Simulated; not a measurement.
**TiS₂, a known structure type with other elements, at an estimated volume**

```
CELL_PARAMETERS angstrom
1.69414 2.93434 0.00000
5.08242 -2.93433 0.00000
0.00000 0.00000 5.75317
ATOMIC_POSITIONS crystal
Ti 0.00000 0.00000 0.00000
Ti 0.50000 0.50000 0.00000
S 0.00000 0.33330 0.25520
S 0.50000 0.83330 0.25520
S 0.00000 0.66670 0.74480
S 0.50000 0.16670 0.74480
```

The numbers come from plane-wave PAW DFT: r2SCAN, collinear spin, 500 eV, 6×3×3 Γ-centred k points, fermi-dirac occupations (width 0.1 eV). Nothing was relaxed.

The state carries no moments; the state need not be the lowest.

Q: Where is the largest force?

A: The largest is on S3 (and as large on other atoms): 0.75 eV/Å, components (0.00, 0.00, -0.75). It makes 53° with the line to a nearest neighbour, Ti1 at 2.45 Å.

Q: Metal or insulator?

A: It is a metal, with about 0.18 states/eV a cell as the mean within 0.25 eV of the Fermi level, mostly S p (58 %) and Ti d (39 %).

Q: Is the cell too large or too small?

A: The pressure is -1.6 GPa (compression positive), so with the atoms held at these fractions the cell would first shrink. The principal stresses -4.0, -0.7, -0.2 GPa differ, so its shape would change too.

Q: Is it stable against the elements?

A: -1.48 eV an atom against the elements' usual phases (free molecules for gases, crystals otherwise, with no correction for O₂ or N₂), so it is bound against them; other compounds may still compete. Relaxing would lower it.

Q: What do density and ELF say about some of the short contacts?

A: Ti–S at 2.45 Å: least valence density 0.45 e/Å³ and ELF 0.29 there. Both are smooth PAW fields, read partly inside the augmentation spheres.

Origin: a known structure type with other elements, at an estimated volume, so it need not be a known compound. Caveats: the k mesh is coarse if the cell is a metal.

The run behind this (6 atoms in its input) took 2.3 min on one thread (processor not recorded). The program was a development build.
